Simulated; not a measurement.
Method: DFT PBE, scalar-relativistic, plane waves, PAW. Cutoff 420 eV, Γ-centred meshes of about 0.25 Å⁻¹ or finer for metals and 0.3 Å⁻¹ for insulators (2π included), Gaussian smearing. No spin polarisation.

These are static total energies at zero pressure.

Two relaxed structures of Be3ZnSe4:

A. Space group P-43m (No. 215), cubic, a = 5.319 Å. Be has 4 Se at 2.27 Å; around Zn lie 4 Se at 2.42 Å; around Se lie 3 Be at 2.27 Å and 1 Zn at 2.42 Å.

B. Space group P-4m2 (No. 115), tetragonal, a = 3.747 Å, c = 10.716 Å. Around Be on a site of symmetry 2mm lie 4 Se at 2.25–2.27 Å; Be on a site of symmetry -4m2 is surrounded by 4 Se at 2.26 Å; around Zn lie 4 Se at 2.44 Å; around Se on its first site lie 2 Be at 2.25 Å and 2 Zn at 2.44 Å; Se on its second site has 4 Be at 2.26–2.27 Å.

Question: Which is lower in energy, and by how much?

Answer: B is lower, by 5 meV/atom. A has Be and Zn ordered on zinc blende sites, space group P-43m (No. 215), 18.8 Å³/atom and a gap of 2.75 eV on its mesh; B has Be and Zn ordered on zinc blende sites, space group P-4m2 (No. 115), 18.8 Å³/atom and a gap of 2.60 eV. Both come from trial cells of a structure search.

Kohn–Sham gaps at this level usually fall short of measured ones. Cells relaxed within their symmetry can be saddle points.

Timing: of two of the runs behind this (PBE cell relaxation; inputs of 8 atoms), the shorter took 6.8 s of wall time and the longer 26 s, on one thread of Intel Xeon 6975P-C (Granite Rapids). Launch command: `dft run input.yaml --threads 1 --pin off --max-ram 2560MiB --backend cpu --events-out ev --progress --plain --runs-dir out`. The hosts were shared, so the times are rough. The program was a development build.
